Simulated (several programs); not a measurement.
# SrClBr (Janus 1T monolayer) from semi-empirical methods to plane-wave DFT

A free-standing Janus 1T monolayer of SrClBr, relaxed with r2SCAN in the unnamed code, was computed with several methods. The sheet's in-plane cell has a = 4.494 Å, b = 4.494 Å (γ = 120.0°), and its outermost atoms lie 2.96 Å apart along the normal. Around Sr lie 3 Cl at 2.93 Å and 3 Br at 3.05 Å; around Cl lie 3 Sr at 2.93 Å; around Br lie 3 Sr at 3.05 Å. Values at 0 K without nuclear motion; spin polarisation is off, and the phase may be a hypothetical one.

```yaml
crystal:
  lattice:
    - [4.49380, 0.00000, 0.00000]
    - [-2.24690, 3.89175, 0.00000]
    - [0.00000, 0.00000, 30.88788]
  atoms:
    - { symbol: Sr, position: [0.00000, 0.00000, 0.29414] }
    - { symbol: Cl, position: [0.33333, 0.66667, 0.33792] }
    - { symbol: Br, position: [0.66667, 0.33333, 0.24207] }
```
The sheet repeats along a and b alone.

Gaps and times are for a single point on this cell. Times are rough, from shared hosts (Arm Neoverse V2; Intel Xeon 6975P-C), and each method has its own mesh and cell size. PM6 (MOPAC), PM7 (MOPAC), GFN1-xTB (tblite), GFN2-xTB (tblite) treat a cluster of cells at its zone centre, which samples few k points: where these miss a band edge, the gap comes out too large for that reason alone. Gaps from k meshes are read at a limited set of points (mesh, symmetry points, PBE's band edges), so each method's own least gap may be somewhat smaller. xTB and the PM methods were fitted mostly to molecules, and can miss a solid's gap by electronvolts. Minimal bases can be far off for gaps. Times of the plane-wave ladder aren't listed, since it ran on unlike processors and cards. GLLB-SC's gap includes the derivative discontinuity. d marks a direct gap, i an indirect one (no mark: not told apart).

```tsv
method	kind	gap (eV)	atoms computed	processor time
PM6 (MOPAC)	semi-empirical	10.03	cluster	–
PM7 (MOPAC)	semi-empirical	9.45	cluster	–
GFN2-xTB (tblite)	tight binding	4.61	cluster	–
GFN1-xTB (tblite)	tight binding	4.16	cluster	–
light PBE (260 eV and a coarse mesh)	light plane-wave	5.37 d	3	4.6 s
LDA	semilocal	5.07 d	3	–
PBE	semilocal	5.36 d	3	–
PBE/single zeta (GPAW)	small basis	5.35 i	3	–
r2SCAN	semilocal	6.13 d	3	–
PBE+SOC	semilocal	5.21 d	3	–
GLLB-SC (GPAW)	model potential	9.84	3	–
HSE06	hybrid	6.55 d	3	–
r2SCAN0	hybrid	7.71 d	3	–
Hartree-Fock	exact exchange	11.70 d	3	–
PBE0	hybrid	7.27 d	3	–
HSE06+SOC	hybrid	6.39 d	3	–
```

Against HSE06 (6.55 eV) and with closed or daggered gaps left aside, the nearest gap at the points sampled is that of HSE06+SOC (-0.16 eV) and the farthest that of Hartree-Fock (+5.15 eV). HSE06 is only a yardstick of convenience: for gaps this wide it usually falls short of measured ones, so a larger value can be the better one.

Only the rows marked +SOC include spin-orbit coupling.
